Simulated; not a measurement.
## Mg₂CdO₃: from a guess to a relaxed structure

These are results of DFT PBE, scalar-relativistic, plane waves, PAW, not measurements. Cutoff 420 eV, Gaussian smearing, Γ-centred meshes. Cell and atoms relax first on a coarse mesh, the cell is then made exact in the group found at 0.06 to 0.08 Å, and last on a converged mesh; the steps can't lower the symmetry of their start. No spin polarisation.

This trial cell of Mg₂CdO₃ was written down by chemical analogy (Immm, No. 71). Its size is a guess.

```
Mg Cd O
1.0
    -1.62458    2.29933    4.87894
     1.62458   -2.29933    4.87894
     1.62458    2.29933   -4.87894
Mg Cd O
2 1 3
Direct
  0.66670 0.66670 0.00000
  0.33330 0.33330 0.00000
  0.00000 0.00000 0.00000
  0.83330 0.33330 0.50000
  0.16670 0.66670 0.50000
  0.50000 0.00000 0.50000
```

The zero of energy is the elements' standard structures at the same level (O₂ as a molecule); no fitted shifts are applied.

Question: Describe the relaxed structure.

Answer: The symmetry stays Immm (No. 71). The volume per atom shrinks by 8.8 %, from 12.1 to 11.1 Å³. The shortest distance goes from 2.30 Å (Cd–O and Mg–O) to 2.08 Å (Mg–O). Conventional cell: a = 3.120 Å, b = 4.492 Å, c = 9.484 Å. Mg is surrounded by 2 O at 2.08 Å and 4 O at 2.23–2.25 Å; around Cd lie 6 O at 2.25–2.35 Å; around O on a site of symmetry mm2 lie 2 Mg at 2.08 Å, 2 Mg at 2.25 Å and 2 Cd at 2.35 Å; O on a site of symmetry mmm is surrounded by 4 Mg at 2.23 Å and 2 Cd at 2.25 Å.

```yaml
crystal:
  lattice:
    - [-1.56011, 2.24594, 4.74211]
    - [1.56011, -2.24594, 4.74211]
    - [1.56011, 2.24594, -4.74211]
  atoms:
    - { symbol: Mg, position: [0.66867, 0.66867, 0.00000] }
    - { symbol: Mg, position: [0.33133, 0.33133, 0.00000] }
    - { symbol: Cd, position: [0.00000, 0.00000, 0.00000] }
    - { symbol: O, position: [0.81447, 0.31447, 0.50000] }
    - { symbol: O, position: [0.18553, 0.68553, 0.50000] }
    - { symbol: O, position: [0.50000, 0.00000, 0.50000] }
```

Question: Give its energy and gap.

Answer: The formation energy is −2.053 eV/atom. The gap on the 10×10×10 mesh of the 6-atom cell is 1.65 eV.

The last run used Gaussian smearing of 0.02 eV. Kohn–Sham gaps at this level usually fall short of measured ones. Symmetry constrained the relaxation, so the result can be a saddle point. Another cell of the same search, in Cmc2_1, lies 33 meV/atom lower, so this cell isn't the stable form at this level.

Timing: 3 of the runs behind this (PBE cell relaxation; inputs of 6 to 12 atoms) took 12 s to 3.7 min of wall time each, on one thread of Arm Neoverse V2. Launch command: `dft run input.yaml --threads 1 --pin off --max-ram 2560MiB --backend cpu --events-out ev --progress --plain --runs-dir out`. The hosts were shared, so the times are rough. The program was a development build.
